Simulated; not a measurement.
The calculation used an electronic-structure code, DFT PBE, scalar-relativistic, plane waves, PAW. All cells share a 420 eV cutoff and Γ-centred k meshes spaced at most about 0.3 Å⁻¹ (about 0.25 or finer for metals, 2π included). No spin polarisation.

These are static total energies at zero pressure.

Problem. Which of these relaxed structures of Hf3TiO3 is the lowest in energy?
A.

```
Hf Ti O
1.0
     4.27256    0.00000    0.00000
     0.00000    4.27256    0.00000
     0.00000    0.00000    5.16566
Hf Ti O
3 1 3
Cartesian
  2.1363 0.0000 2.0942
  0.0000 2.1363 2.0942
  2.1363 2.1363 4.9178
  0.0000 0.0000 4.8726
  0.0000 0.0000 2.7495
  2.1363 0.0000 4.3210
  0.0000 2.1363 4.3210
```

B.

```
Hf Ti O
1.0
     4.46831    0.00000    0.00000
     0.00000    4.46831    0.00000
     0.00000    0.00000    4.50945
Hf Ti O
3 1 3
Direct
  0.00000 0.50000 0.50000
  0.50000 0.50000 0.00000
  0.50000 0.00000 0.50000
  0.00000 0.00000 0.00000
  0.00000 0.50000 0.00000
  0.50000 0.50000 0.50000
  0.50000 0.00000 0.00000
```

C.

```
Hf Ti O
1.0
     4.48143    0.00000    0.00000
     0.00000    4.48143    0.00000
     0.00000    0.00000    4.48143
Hf Ti O
3 1 3
Direct
  0.00000 0.50000 0.50000
  0.50000 0.00000 0.50000
  0.50000 0.50000 0.00000
  0.00000 0.00000 0.00000
  0.50000 0.00000 0.00000
  0.00000 0.50000 0.00000
  0.00000 0.00000 0.50000
```

D.

```
Hf Ti O
1.0
     3.10555    0.00000    0.00000
    -1.55277    2.68948    0.00000
     0.00000    0.00000   10.87653
Hf Ti O
3 1 3
Direct
  0.33333 0.66667 0.61715
  0.66667 0.33333 0.34818
  0.66667 0.33333 0.88919
  0.33333 0.66667 0.13789
  0.00000 0.00000 0.48568
  0.00000 0.00000 0.01896
  0.00000 0.00000 0.75294
```

Solution. A. The next of these, D, lies 65 meV/atom higher. Forms: A P4mm; D P3m1; C Pm-3m; B P4/mmm. Counting O atoms around Hf and Ti (those within 1.25 times the shortest such distance or 1.15 times the sum of covalent radii, 1.27 where that leaves under three; a slash parts the counts of unlike sites): A has Hf 3/4, Ti 5; D has Hf 3/6, Ti 3; C has Hf 4, Ti 6; B has Hf 4/6, Ti 4. All come from invented guesses.

The k mesh leaves some 4 meV/atom of noise in the energy of each metallic cell. Spin–orbit coupling, which can matter for Hf, is left out. A magnetic state wasn't ruled out in cells without spin, among them P4mm, P3m1, Pm-3m, P4/mmm. Cells relaxed within their symmetry can be saddle points. Some candidate types were left out of the draw beforehand, so a known form may be missing.
